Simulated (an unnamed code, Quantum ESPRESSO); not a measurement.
# 2H-HfBr2, 1 layer: response to a perpendicular field, part 3 of 6

Wanted: polarisability and gap of 2H-HfBr2, 1 layer against a perpendicular field.

Quantum ESPRESSO 7.5; plane-wave DFT, vdW-DF-cx, GBRV ultrasoft pseudopotentials made under PBE; geometry and cross-check by the unnamed code with PAW datasets.

So far. Step 3 (SCF with pw.x: no field): The run needed 12 iterations to bring the estimated error under 1e-09 Ry; the largest force on any atom, held or free, is 0.28 eV/Å. Step 4 (Electrostatic potential): The vacuum is flat to 0.6 meV/Å, so its level is well defined. Inside the slab the curve depends on the local part of the pseudopotentials; only the vacuum level has a meaning of its own.

### 5. Band structure: no field

The density is frozen and the levels are solved along a path.

Input file f0.bands.in:

```
&control
  prefix = 'f0.bands'
  outdir = './out'
  pseudo_dir = './pseudo'
  calculation = 'bands'
  tefield = .true.
  dipfield = .true.
/
&system
  ibrav = 0
  nat = 3
  ntyp = 2
  ecutwfc = 40
  ecutrho = 200
  input_dft = 'vdw-df-cx'
  occupations = 'smearing'
  smearing = 'fd'
  degauss = 0.004
  edir = 3
  emaxpos = 0.97
  eopreg = 0.04
  eamp = 0.0
  nbnd = 19
/
&electrons
  conv_thr = 1e-07
  mixing_beta = 0.4
  electron_maxstep = 120
  mixing_mode = 'local-TF'
/
ATOMIC_SPECIES
  Br  79.9040  br_pbe_v1.4.uspp.F.UPF
  Hf  178.4900  hf_pbe_v1.uspp.F.UPF
CELL_PARAMETERS angstrom
  3.50095806707514 0.00000000000000 0.00000000000000
  -1.75047903353757 3.03191862367114 0.00000000000000
  0.00000000000000 0.00000000000000 20.74153905230000
ATOMIC_POSITIONS crystal
  Br  0.333333333333 0.666666666667 0.410931865608
  Hf  -0.000000000000 -0.000000000000 0.500000032732
  Br  0.333333333333 0.666666666667 0.589068101660
K_POINTS crystal_b
4
  0.0000000000 0.0000000000 0.0000000000 14
  0.5000000000 0.0000000000 0.0000000000 14
  0.3333333333 0.3333333333 0.0000000000 14
  0.0000000000 0.0000000000 0.0000000000 1
```

On the command line:

```console
$ cp -r out/f0.save out/f0.bands.save
$ cp out/f0.xml out/f0.bands.xml
$ OMP_NUM_THREADS=1 mpirun -n 4 pw.x -nk 4 -in f0.bands.in > f0.bands.out
```

What it wrote:

```text
[banner, memory and clock lines left out]
Program PWSCF v.7.5 starts

          URL

     Presently no symmetry can be used with electric field

     IMPORTANT: XC functional enforced from input :
     Exchange-correlation= VDW-DF-CX
                           (   1   4  27   0   1   0   0)
     Any further DFT definition will be discarded
     Please, verify this is what you really want

     Atomic positions and unit cell read from directory:
     ./out/f0.bands.save/

     G-vector sticks info

     bravais-lattice index     =            0
     lattice parameter (alat)  =       6.6159  a.u.
     unit-cell volume          =    1485.7373 (a.u.)^3
     number of atoms/cell      =            3
     number of atomic types    =            2
     number of electrons       =        26.00
     number of Kohn-Sham states=           19
     kinetic-energy cutoff     =      40.0000  Ry
     charge density cutoff     =     200.0000  Ry
     Exchange-correlation= VDW-DF-CX
                           (   1   4  27   0   1   0   0)

     celldm(1)=   6.615852  celldm(2)=   0.000000  celldm(3)=   0.000000
     celldm(4)=   0.000000  celldm(5)=   0.000000  celldm(6)=   0.000000

     crystal axes: (cart. coord. in units of alat)
               a(1) = (   1.000000   0.000000   0.000000 )
               a(2) = (  -0.500000   0.866025   0.000000 )
               a(3) = (   0.000000   0.000000   5.924532 )

     reciprocal axes: (cart. coord. in units 2 pi/alat)
               b(1) = (  1.000000  0.577350 -0.000000 )
               b(2) = (  0.000000  1.154701  0.000000 )
               b(3) = (  0.000000 -0.000000  0.168790 )

     PseudoPot. # 1 for Br read from file:
     ./pseudo/br_pbe_v1.4.uspp.F.UPF
     Pseudo is Ultrasoft + core correction, Zval =  7.0
     Generated by new atomic code, or converted to UPF format
     Using radial grid of  879 points,  6 beta functions with:
                l(1) =   0
                l(2) =   0
                l(3) =   1
                l(4) =   1
                l(5) =   2
                l(6) =   2
     Q(r) pseudized with  8 coefficients,  rinner =    1.100   1.100   1.100
                                                       1.100   1.100

     PseudoPot. # 2 for Hf read from file:
     ./pseudo/hf_pbe_v1.uspp.F.UPF
     Pseudo is Ultrasoft + core correction, Zval = 12.0
     Generated by new atomic code, or converted to UPF format
     Using radial grid of  921 points,  8 beta functions with:
                l(1) =   0
                l(2) =   0
                l(3) =   0
                l(4) =   1
                l(5) =   1
                l(6) =   2
                l(7) =   2
                l(8) =   3
     Q(r) pseudized with  6 coefficients,  rinner =    1.200   1.200   1.200
                                                       1.200   1.200   1.200
                                                       1.200

     atomic species   valence    mass     pseudopotential
     Br                7.00    79.90400     Br( 1.00)
     Hf               12.00   178.49000     Hf( 1.00)

     No symmetry found

   Cartesian axes

     site n.     atom                  positions (alat units)
         1        Br     tau(   1) = (  -0.0000000   0.5773503   2.4345791  )
         2        Hf     tau(   2) = (   0.0000000   0.0000000   2.9622663  )
         3        Br     tau(   3) = (  -0.0000000   0.5773503   3.4899530  )

     number of k points=    43  Fermi-Dirac smearing, width (Ry)=  0.0040
                       cart. coord. in units 2pi/alat
        k(    1) = (   0.0000000   0.0000000   0.0000000), wk =   0.0465116
        k(    2) = (   0.0357143   0.0206197   0.0000000), wk =   0.0465116
        k(    3) = (   0.0714286   0.0412393   0.0000000), wk =   0.0465116
        k(    4) = (   0.1071429   0.0618590   0.0000000), wk =   0.0465116
        k(    5) = (   0.1428571   0.0824786   0.0000000), wk =   0.0465116
        k(    6) = (   0.1785714   0.1030983   0.0000000), wk =   0.0465116
        k(    7) = (   0.2142857   0.1237179   0.0000000), wk =   0.0465116
        k(    8) = (   0.2500000   0.1443376   0.0000000), wk =   0.0465116
        k(    9) = (   0.2857143   0.1649572   0.0000000), wk =   0.0465116
        k(   10) = (   0.3214286   0.1855769   0.0000000), wk =   0.0465116
        k(   11) = (   0.3571429   0.2061965   0.0000000), wk =   0.0465116
        k(   12) = (   0.3928571   0.2268162   0.0000000), wk =   0.0465116
        k(   13) = (   0.4285714   0.2474358   0.0000000), wk =   0.0465116
        k(   14) = (   0.4642857   0.2680555   0.0000000), wk =   0.0465116
        k(   15) = (   0.5000000   0.2886751   0.0000000), wk =   0.0465116
        k(   16) = (   0.4880952   0.3092948   0.0000000), wk =   0.0465116
        k(   17) = (   0.4761905   0.3299144   0.0000000), wk =   0.0465116
        k(   18) = (   0.4642857   0.3505341   0.0000000), wk =   0.0465116
        k(   19) = (   0.4523810   0.3711537   0.0000000), wk =   0.0465116
        k(   20) = (   0.4404762   0.3917734   0.0000000), wk =   0.0465116
        k(   21) = (   0.4285714   0.4123930   0.0000000), wk =   0.0465116
        k(   22) = (   0.4166667   0.4330127   0.0000000), wk =   0.0465116
        k(   23) = (   0.4047619   0.4536324   0.0000000), wk =   0.0465116
        k(   24) = (   0.3928571   0.4742520   0.0000000), wk =   0.0465116
        k(   25) = (   0.3809524   0.4948717   0.0000000), wk =   0.0465116
        k(   26) = (   0.3690476   0.5154913   0.0000000), wk =   0.0465116
        k(   27) = (   0.3571429   0.5361110   0.0000000), wk =   0.0465116
        k(   28) = (   0.3452381   0.5567306   0.0000000), wk =   0.0465116
        k(   29) = (   0.3333333   0.5773503   0.0000000), wk =   0.0465116
        k(   30) = (   0.3095238   0.5361110   0.0000000), wk =   0.0465116
        k(   31) = (   0.2857143   0.4948717   0.0000000), wk =   0.0465116
        k(   32) = (   0.2619048   0.4536324   0.0000000), wk =   0.0465116
        k(   33) = (   0.2380952   0.4123930   0.0000000), wk =   0.0465116
        k(   34) = (   0.2142857   0.3711537   0.0000000), wk =   0.0465116
        k(   35) = (   0.1904762   0.3299144   0.0000000), wk =   0.0465116
        k(   36) = (   0.1666667   0.2886751   0.0000000), wk =   0.0465116
        k(   37) = (   0.1428571   0.2474358   0.0000000), wk =   0.0465116
        k(   38) = (   0.1190476   0.2061965   0.0000000), wk =   0.0465116
        k(   39) = (   0.0952381   0.1649572   0.0000000), wk =   0.0465116
        k(   40) = (   0.0714286   0.1237179   0.0000000), wk =   0.0465116
        k(   41) = (   0.0476190   0.0824786   0.0000000), wk =   0.0465116
[...]
-5.2235  -4.1098  -3.8229  -3.2521  -0.4011   2.8336   2.9594   3.8125
     3.9157   4.1045   4.3589

          k = 0.4286 0.2474 0.0000 (  6350 PWs)   bands (ev):

   -62.2378 -31.0947 -31.0399 -30.8564 -16.1225 -16.0668  -6.5218  -5.8302
    -5.1473  -4.1128  -3.8798  -3.2725  -0.4191   2.9929   2.9952   3.8428
     4.1503   4.3467   4.7425

          k = 0.4643 0.2681 0.0000 (  6344 PWs)   bands (ev):

   -62.2375 -31.0927 -31.0488 -30.8585 -16.0847 -16.0479  -6.6186  -5.9184
    -5.0994  -4.1139  -3.9145  -3.2853  -0.4247   3.0151   3.0648   3.8599
     4.3130   4.6441   5.1075

          k = 0.5000 0.2887 0.0000 (  6326 PWs)   bands (ev):

   -62.2373 -31.0920 -31.0517 -30.8592 -16.0718 -16.0414  -6.6514  -5.9482
    -5.0831  -4.1141  -3.9261  -3.2897  -0.4256   3.0214   3.0825   3.8654
     4.3718   4.9405   4.9980

          k = 0.4881 0.3093 0.0000 (  6330 PWs)   bands (ev):

   -62.2373 -31.0919 -31.0513 -30.8601 -16.0705 -16.0407  -6.6454  -5.9457
    -5.0815  -4.1164  -3.9364  -3.3146  -0.4103   3.0367   3.0934   3.8494
     4.3273   4.9573   5.0298

          k = 0.4762 0.3299 0.0000 (  6326 PWs)   bands (ev):

   -62.2373 -31.0916 -31.0500 -30.8628 -16.0667 -16.0385  -6.6273  -5.9383
    -5.0767  -4.1246  -3.9653  -3.3870  -0.3660   3.0805   3.1238   3.8058
     4.2288   4.9375   5.1611

          k = 0.4643 0.3505 0.0000 (  6342 PWs)   bands (ev):

   -62.2372 -31.0913 -31.0479 -30.8671 -16.0605 -16.0350  -6.5975  -5.9262
    -5.0690  -4.1430  -4.0064  -3.5005  -0.2964   3.1447   3.1670   3.7484
     4.1198   4.8936   5.3378

          k = 0.4524 0.3712 0.0000 (  6332 PWs)   bands (ev):

   -62.2371 -31.0907 -31.0449 -30.8730 -16.0521 -16.0302  -6.5563  -5.9098
    -5.0588  -4.1813  -4.0463  -3.6470  -0.2064   3.2117   3.2118   3.7003
     4.0229   4.8348   5.5314

          k = 0.4405 0.3918 0.0000 (  6344 PWs)   bands (ev):

   -62.2370 -31.0901 -31.0412 -30.8804 -16.0418 -16.0243  -6.5041  -5.8897
    -5.0464  -4.2465  -4.0739  -3.8174  -0.1004   3.2429   3.2480   3.6976
     3.9504   4.7674   5.7255

          k = 0.4286 0.4124 0.0000 (  6344 PWs)   bands (ev):

   -62.2369 -31.0894 -31.0366 -30.8889 -16.0301 -16.0177  -6.4416  -5.8665
    -5.0325  -4.3310  -4.0917  -4.0033   0.0174   3.2293   3.2471   3.7648
     3.9072   4.6996   5.9051

          k = 0.4167 0.4330 0.0000 (  6330 PWs)   bands (ev):

   -62.2367 -31.0887 -31.0313 -30.8984 -16.0174 -16.0105  -6.3696  -5.8414
    -5.0178  -4.4244  -4.1974  -4.1052   0.1436   3.1739   3.2214   3.8812
     3.8837   4.6427   6.0623

          k = 0.4048 0.4536 0.0000 (  6330 PWs)   bands (ev):

   -62.2366 -31.0879 -31.0255 -30.9086 -16.0043 -16.0030  -6.2894  -5.8155
    -5.0032  -4.5188  -4.3930  -4.1171   0.2745   3.1073   3.1750   3.8587
     4.0172   4.6084   6.2039

          k = 0.3929 0.4743 0.0000 (  6336 PWs)   bands (ev):

   -62.2364 -31.0872 -31.0191 -30.9193 -15.9957 -15.9913  -6.2027  -5.7907
    -4.9896  -4.6081  -4.5836  -4.1280   0.4054   3.0428   3.1210   3.8148
     4.1540   4.6019   6.3367

          k = 0.3810 0.4949 0.0000 (  6340 PWs)   bands (ev):

   -62.2363 -31.0864 -31.0123 -30.9302 -15.9890 -15.9791  -6.1119  -5.7685
    -4.9794  -4.7618  -4.6873  -4.1382   0.5304   2.9867   3.0707   3.7498
     4.2799   4.6167   6.3784

          k = 0.3690 0.5155 0.0000 (  6340 PWs)   bands (ev):

   -62.2362 -31.0858 -31.0053 -30.9406 -15.9830 -15.9684  -6.0212  -5.7510
    -4.9872  -4.9066  -4.7520  -4.1472   0.6417   2.9419   3.0333   3.6725
     4.3859   4.6397   6.3419

          k = 0.3571 0.5361 0.0000 (  6352 PWs)   bands (ev):

   -62.2361 -31.0854 -30.9985 -30.9502 -15.9783 -15.9599  -5.9383  -5.7392
    -5.0804  -4.9415  -4.7989  -4.1547   0.7301   2.9097   3.0157   3.5945
     4.4656   4.6595   6.2936

          k = 0.3452 0.5567 0.0000 (  6358 PWs)   bands (ev):

   -62.2360 -31.0851 -30.9929 -30.9576 -15.9753 -15.9543  -5.8767  -5.7334
    -5.1703  -4.9408  -4.8264  -4.1597   0.7866   2.8906   3.0182   3.5300
     4.5144   4.6704   6.2616

          k = 0.3333 0.5774 0.0000 (  6348 PWs)   bands (ev):

   -62.2360 -31.0850 -30.9905 -30.9605 -15.9742 -15.9523  -5.8537  -5.7321
    -5.2034  -4.9399  -4.8352  -4.1616   0.8058   2.8844   3.0259   3.5015
     4.5307   4.6730   6.2515

          k = 0.3095 0.5361 0.0000 (  6335 PWs)   bands (ev):

   -62.2361 -31.0854 -30.9970 -30.9512 -15.9791 -15.9615  -5.9195  -5.7303
    -5.1035  -4.9370  -4.8068  -4.1520   0.7380   2.9071   2.9484   3.6478
     4.4707   4.6768   6.2574

          k = 0.2857 0.4949 0.0000 (  6333 PWs)   bands (ev):

   -62.2364 -31.0871 -31.0048 -30.9342 -15.9949 -15.9913  -6.0116  -5.7057
    -5.0372  -4.8017  -4.7413  -4.1181   0.5781   2.7526   2.9664   3.9692
     4.3141   4.7246   5.7413

          k = 0.2619 0.4536 0.0000 (  6339 PWs)   bands (ev):

   -62.2370 -31.0900 -31.0073 -30.9160 -16.0438 -16.0224  -6.0472  -5.6368
    -5.0951  -4.6621  -4.5329  -4.0543   0.3921   2.5159   3.0432   4.1030
     4.2343   4.8140   5.1345

          k = 0.2381 0.4124 0.0000 (  6365 PWs)   bands (ev):

   -62.2378 -31.0942 -31.0027 -30.8979 -16.1186 -16.0613  -6.0046  -5.5130
    -5.1933  -4.5811  -4.2460  -3.9606   0.2250   2.2755   3.1090   3.8803
     4.3135   4.4971   4.9283

          k = 0.2143 0.3712 0.0000 (  6365 PWs)   bands (ev):

   -62.2388 -31.0996 -30.9906 -30.8806 -16.2128 -16.1099  -5.8845  -5.3330
    -5.3179  -4.4994  -3.9668  -3.8426   0.1010   2.0543   3.1205   3.6913
     3.9775   4.1532   4.4399

          k = 0.1905 0.3299 0.0000 (  6351 PWs)   bands (ev):

   -62.2399 -31.1059 -30.9719 -30.8645 -16.3216 -16.1657  -5.7278  -5.4255
    -5.1041  -4.4118  -3.7109  -3.7079   0.0290   1.8683   3.0370   3.5076
     3.5707   3.7762   4.0086

          k = 0.1667 0.2887 0.0000 (  6327 PWs)   bands (ev):

   -62.2412 -31.1129 -30.9477 -30.8499 -16.4388 -16.2256  -5.7538  -5.2960
    -4.8468  -4.3056  -3.5622  -3.4913   0.0055   1.7282   2.8830   3.0919
     3.3500   3.4741   3.6550

          k = 0.1429 0.2474 0.0000 (  6333 PWs)   bands (ev):

   -62.2426 -31.1203 -30.9201 -30.8371 -16.5575 -16.2862  -5.9208  -4.9717
    -4.6087  -4.1469  -3.4098  -3.3167   0.0163   1.6418   2.7135   2.7352
     2.9657   3.2662   3.4664

          k = 0.1190 0.2062 0.0000 (  6353 PWs)   bands (ev):

   -62.2439 -31.1275 -30.8911 -30.8263 -16.6711 -16.3441  -6.1028  -4.5822
    -4.4499  -3.8948  -3.2547  -3.1901   0.0384   1.6162   2.4407   2.5552
     2.6535   3.0336   3.3454

          k = 0.0952 0.1650 0.0000 (  6381 PWs)   bands (ev):

   -62.2452 -31.1342 -30.8631 -30.8175 -16.7733 -16.3961  -6.2736  -4.3625
    -4.1632  -3.5804  -3.1075  -3.1036   0.0484   1.6542   2.2075   2.4146
     2.4219   2.8703   3.1718

          k = 0.0714 0.1237 0.0000 (  6381 PWs)   bands (ev):

   -62.2463 -31.1398 -30.8381 -30.8106 -16.8587 -16.4395  -6.4195  -4.3123
    -3.7480  -3.2658  -3.0598  -2.9662   0.0359   1.7368   2.0395   2.2661
     2.2934   2.7912   2.8741

          k = 0.0476 0.0825 0.0000 (  6393 PWs)   bands (ev):

   -62.2471 -31.1442 -30.8186 -30.8057 -16.9228 -16.4721  -6.5306  -4.2829
    -3.3806  -3.0358  -2.9989  -2.8546   0.0092   1.7791   1.9897   2.1709
     2.1977   2.5827   2.7878

          k = 0.0238 0.0412 0.0000 (  6409 PWs)   bands (ev):

   -62.2476 -31.1470 -30.8062 -30.8028 -16.9626 -16.4923  -6.6001  -4.2674
    -3.1193  -3.0258  -2.8193  -2.7813  -0.0155   1.7360   2.0600   2.1199
     2.1363   2.3530   2.8269

          k = 0.0000 0.0000 0.0000 (  6391 PWs)   bands (ev):

   -62.2478 -31.1479 -30.8018 -30.8018 -16.9761 -16.4991  -6.6237  -4.2625
    -3.0233  -3.0233  -2.7557  -2.7557  -0.0253   1.7123   2.1034   2.1034
     2.1152   2.2614   2.8520

     XML data file, pseudopotentials, collected wavefunctions

Note: The following floating-point exceptions are signalling: IEEE_UNDERFLOW_FLAG
Note: The following floating-point exceptions are signalling: IEEE_UNDERFLOW_FLAG
Note: The following floating-point exceptions are signalling: IEEE_UNDERFLOW_FLAG
Note: The following floating-point exceptions are signalling: IEEE_UNDERFLOW_FLAG
[key lines of the parts left out:]
Dipole field          0.0000 Ry au,
```

Numbers from this step:

- valence top, on the run's zero: 0.8058 eV
- conduction bottom, on the run's zero: 1.616 eV
- gap by band count: 0.8104 eV

Band numbers count within the set of bands kept for display. Electronic bands along the path, in eV, zero at the highest filled level of the SCF mesh; v1 is the highest filled band, c1 the lowest empty one:

| point | v4 | v3 | v2 | v1 | c1 | c2 | c3 | c4 |
| --- | --- | --- | --- | --- | --- | --- | --- | --- |
| Γ | -3.83 | -3.56 | -3.56 | -0.83 | 0.91 | 1.30 | 1.30 | 1.31 |
| halfway | -4.80 | -4.22 | -3.94 | -0.93 | 1.06 | 1.85 | 1.97 | 2.04 |
| M | -4.92 | -4.73 | -4.10 | -1.23 | 2.22 | 2.28 | 3.06 | 3.57 |
| halfway | -5.23 | -5.00 | -4.91 | -0.66 | 2.37 | 2.42 | 3.08 | 3.08 |
| K | -5.75 | -5.64 | -4.97 | 0.00 | 2.08 | 2.22 | 2.70 | 3.72 |
| halfway | -5.11 | -4.37 | -4.30 | -0.80 | 0.92 | 2.08 | 2.29 | 2.54 |
| Γ | -3.83 | -3.56 | -3.56 | -0.83 | 0.91 | 1.30 | 1.30 | 1.31 |

Along this path the valence top lies at K and the conduction bottom between K and Γ.

### 6. Self-consistent run: field 0.1 V/Å

eamp is the field in Hartree atomic units (1 a.u. = 51.42 V/Å). With dipfield on, it is the field in the vacuum beside an isolated sheet. The run starts from the density of the one before.

Input file f1.in:

```
&control
  prefix = 'f1'
  outdir = './out'
  pseudo_dir = './pseudo'
  calculation = 'scf'
  tprnfor = .true.
  tefield = .true.
  dipfield = .true.
/
&system
  ibrav = 0
  nat = 3
  ntyp = 2
  ecutwfc = 40
  ecutrho = 200
  input_dft = 'vdw-df-cx'
  occupations = 'smearing'
  smearing = 'fd'
  degauss = 0.004
  edir = 3
  emaxpos = 0.97
  eopreg = 0.04
  eamp = 0.00194469
/
&electrons
  conv_thr = 1e-09
  mixing_beta = 0.4
  electron_maxstep = 120
  mixing_mode = 'plain'
  startingpot = 'file'
/
ATOMIC_SPECIES
  Br  79.9040  br_pbe_v1.4.uspp.F.UPF
  Hf  178.4900  hf_pbe_v1.uspp.F.UPF
CELL_PARAMETERS angstrom
  3.50095806707514 0.00000000000000 0.00000000000000
  -1.75047903353757 3.03191862367114 0.00000000000000
  0.00000000000000 0.00000000000000 20.74153905230000
ATOMIC_POSITIONS crystal
  Br  0.333333333333 0.666666666667 0.410931865608
  Hf  -0.000000000000 -0.000000000000 0.500000032732
  Br  0.333333333333 0.666666666667 0.589068101660
K_POINTS automatic
  12 12 1 0 0 0
```

On the command line:

```console
$ cp -r out/f0.save out/f1.save
$ OMP_NUM_THREADS=1 mpirun -n 4 pw.x -nk 4 -in f1.in > f1.out
```

What it wrote:

```text
[banner, memory and clock lines left out]
Program PWSCF v.7.5 starts
[...]
number of electrons       =        26.00
     number of Kohn-Sham states=           17
     kinetic-energy cutoff     =      40.0000  Ry
     charge density cutoff     =     200.0000  Ry
[...]
number of k points=    74  Fermi-Dirac smearing, width (Ry)=  0.0040
[...]
Dense  grid:    70923 G-vectors     FFT dimensions: (  30,  30, 180)
[...]
The initial density is read from file :
[...]
negative rho (up, down):  1.090E-01 0.000E+00
[...]
Starting wfcs are   21 randomized atomic wfcs
[...]
negative rho (up, down):  1.090E-01 0.000E+00
[...]
estimated scf accuracy    <       0.00439666 Ry
[...]
negative rho (up, down):  1.090E-01 0.000E+00
[...]
estimated scf accuracy    <       0.01313016 Ry
[...]
negative rho (up, down):  1.090E-01 0.000E+00
[...]
estimated scf accuracy    <       0.00002640 Ry
[...]
negative rho (up, down):  1.090E-01 0.000E+00
[...]
estimated scf accuracy    <       0.00002245 Ry
[...]
negative rho (up, down):  1.090E-01 0.000E+00
[...]
estimated scf accuracy    <       0.00000024 Ry
[...]
negative rho (up, down):  1.090E-01 0.000E+00
[...]
estimated scf accuracy    <       0.00000017 Ry
[...]
negative rho (up, down):  1.090E-01 0.000E+00
[...]
estimated scf accuracy    <       0.00000006 Ry
[...]
negative rho (up, down):  1.090E-01 0.000E+00
[...]
Computed dipole along edir(3) :
        Dipole                0.0645 Ry au,          0.1640 Debye
        Dipole field          0.0005 Ry au,
        E field amplitude [Ha a.u.]:  1.9447E-03
        Potential amp.        0.1053 Ry
        Total length         37.6280 bohr
[...]
the Fermi energy is     1.1464 ev
!    total energy              =    -251.48328735 Ry
     estimated scf accuracy    <          3.6E-10 Ry
     smearing contrib. (-TS)   =      -0.00000456 Ry
     internal energy E=F+TS    =    -251.48328279 Ry
[...]
one-electron contribution =    -861.64183414 Ry
     hartree contribution      =     432.35455715 Ry
     xc contribution           =    -126.66278131 Ry
     ewald contribution        =     304.46699123 Ry
     electric field correction =      -0.00021572 Ry
     convergence has been achieved in   8 iterations
     negative rho (up, down):  1.090E-01 0.000E+00
[...]
Total force =     0.015391     Total SCF correction =     0.000021
[...]
```

Read from the output:

```
free energy                          : -3421.6044 eV
Fermi energy                         : 1.146 eV
dipole along the normal              : 0.03414 e·Å
valence top, on the run's zero       : 0.8174 eV
conduction bottom, on the run's zero : 1.497 eV
gap by band count                    : 0.6794 eV
```

The dipole goes from 0.0000 to 0.0341 e Å, 0.3412 e Å per V/Å.

### 7. Electrostatic potential

Input file f1.pot.in:

```
&inputpp
  prefix = 'f1'
  outdir = './out'
  filplot = 'f1.pot.dat'
  plot_num = 11
/
```

On the command line:

```console
$ OMP_NUM_THREADS=1 mpirun -n 4 pp.x -in f1.pot.in > f1.pot.out
```

This step gave:

```
slope of the potential above                                          : 0.1004 eV/Å
upper vacuum line continued to the top atoms, over the valence top    : 3.520 eV
slope of the potential below                                          : 0.09882 eV/Å
lower vacuum line continued to the bottom atoms, over the valence top : 3.728 eV
```

The slope in the vacuum is 0.100 eV/Å for an applied 0.10 V/Å, as it should be.

(Continued in part 4 of 6.)

[Logs are printed without paths, hosts, clocks, repeated set-up lines and the standing remarks that a program may print on its own settings, such as how far it seeks lower states.]

[Hosts, paths, dates, database ids (printed as entryN), source tags and the programs' standing remarks are cut or masked in the printed files.]

[Maps of the electrostatic potential energy from the unnamed code leave out the sawtooth potential of an applied field or a dipole correction, so their vacuum need not be flat; planar profiles and work functions include it.]
